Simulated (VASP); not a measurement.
# BPH₆: harmonic vibrations of a molecule, by dispersion

BPH₆, molecule in box, 8 atoms in the cell.

| Dispersion | Zero-point energy (eV) | Vibrational entropy at 298 K (meV/K) | Displaced cells | Ionic steps, all stages | Electronic steps, all stages |
|---|---|---|---|---|---|
| none | 1.501 | 0.230 | 48 | 62 | 1098 |
| D3(BJ) | 1.500 | 0.229 | 48 | 63 | 1097 |

## Input of the first row

INCAR.step1:
```
SYSTEM = BPH6
PREC     = Accurate       ! precision mode
ENCUT    = 350            ! plane-wave cutoff, eV
EDIFF    = 1E-8           ! SCF threshold, eV
ISMEAR   = 0              ! smearing method
SIGMA    = 0.01           ! smearing width, eV
ISYM     = 0            
LREAL    = .False.        ! projectors in reciprocal space
LASPH    = .True.         ! aspherical terms in the spheres
NELM     = 100            ! most SCF steps
ALGO     = Normal         ! electronic algorithm
LWAVE    = .False.        ! write WAVECAR
LCHARG   = .False.        ! write CHGCAR
IBRION   = 2              ! ionic algorithm
NSW      = 60             ! ionic steps
ISIF     = 2              ! what is computed and relaxed
EDIFFG   = -0.002         ! ionic threshold
POTIM    = 0.5            ! step
```

INCAR.step2, as INCAR.step1 but for:
```
- IBRION = 2
- NSW = 60
- ISIF = 2
- EDIFFG = -0.002
- POTIM = 0.5
+ IBRION = 5
+ NFREE = 2
+ POTIM = 0.015
+ NSW = 1
```

KPOINTS:
```
k-points
0
Gamma
  1 1 1
```

POSCAR.step1:
```
BPH6
1.0
   13.0000000000      0.0000000000      0.0000000000
    0.0000000000     12.0000000000      0.0000000000
    0.0000000000      0.0000000000     13.0000000000
B P H
1 1 6
Direct
    0.4532346200      0.5244750000      0.4288153800
    0.5293884600      0.4904083300      0.5504846200
    0.3657500000      0.5341333300      0.4591153800
    0.4677192300      0.4446916700      0.3738923100
    0.4917423100      0.6100583300      0.3983615400
    0.5282269200      0.5685166700      0.6313384600
    0.6362500000      0.4738500000      0.5412076900
    0.5028730800      0.3934416700      0.6054769200
```

Commands (each step's output is kept before the next begins):
```
cat potpaw_PBE.64/B/POTCAR potpaw_PBE.64/P/POTCAR potpaw_PBE.64/H/POTCAR > POTCAR
cp INCAR.step1 INCAR
cp POSCAR.step1 POSCAR
mpirun -np 4 vasp_gam > vasp.out
cp CONTCAR POSCAR
cp INCAR.step2 INCAR
mpirun -np 4 vasp_gam > vasp.out
```

Changes of the last row against the first:
```
(all steps)
+ GGA = PE
+ IVDW = 12
```

VASP 6.6.1 took 1445 s on 4 cores (AMD EPYC 7R43 (Zen 3)), a shared host.
